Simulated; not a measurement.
The cell is GaBSb2 as one 8-atom ordering (R3m) on the zincblende lattice; cell and atoms were relaxed with r2SCAN. The symmetry is R3m (No. 160, trigonal); conventional cell a = 4.023 Å, c = 39.854 Å, 23.28 Å³ an atom. B is surrounded by 4 Sb at 2.29–2.42 Å; B is surrounded by 4 Sb at 2.28–2.42 Å; Ga is surrounded by 4 Sb at 2.55–2.63 Å; Ga is surrounded by 4 Sb at 2.55–2.61 Å; Sb is surrounded by 4 B at 2.28–2.42 Å; Sb is surrounded by 3 B at 2.42 Å and 1 Ga at 2.63 Å; Sb is surrounded by 4 Ga at 2.55–2.61 Å; Sb is surrounded by 1 B at 2.29 Å and 3 Ga at 2.55 Å.

```xyz
8
Lattice="2.0116 1.1614 13.2848 -2.0116 1.1614 13.2848 0.0000 -2.3228 13.2848" Properties=species:S:1:pos:R:3 pbc="T T T"
B     2.0116    1.1614   13.1224
B     0.0000    0.0000   10.1593
Ga    0.0000    0.0000   20.1212
Ga    0.0000    0.0000   29.7403
Sb    0.0000    0.0000   12.4381
Sb    0.0000    0.0000   22.7543
Sb    0.0000    0.0000   32.3529
Sb    0.0000    0.0000    2.1235
```

The questions ask for values computed with a plane-wave code on this geometry. Simulation only: non-magnetic, and no claim that this is the phase found in nature.

Given (8×8×8 mesh): PBE gives no gap: the lowest nominally empty band dips 0.10 eV below the top of the last filled one (its bottom at T, the top at Γ–T (0.30 of the way from Γ)), so the cell is a metal or semimetal at this level.

Q: Estimate the gap with PBE+SOC on 8×8×8.

A: PBE+SOC gives a direct gap of 0.03 eV at Γ. (This is within a few times the smearing of 0.02 eV, so the filling near the edges can be smeared.)

Q: What does r2SCAN give for the gap (8×8×8 mesh)?

A: r2SCAN gives no gap: the lowest nominally empty band dips 0.15 eV below the top of the last filled one (its bottom at T, the top at Γ), so the cell is a metal or semimetal at this level.

Q: Estimate the gap with HSE06 on 4×4×4.

A: The HSE06 gap is indirect, 0.13 eV (Γ to T), below the direct gap of 0.14 eV at Γ. Least and direct gap differ so little that the kind isn't settled.

Q: Roughly how does the cost of the HSE06 run (4×4×4) compare with r2SCAN's (8×8×8)?

A: About 6 times as much (19 core-minutes against 2.9 core-minutes, on 4 threads of Arm Neoverse V1, with other jobs on the host).

Only the levels marked +SOC include spin-orbit coupling.

Small gaps with spin-orbit coupling can be splittings of inverted bands, not the fundamental gap; semilocal functionals often invert bands that the real crystal keeps in order.
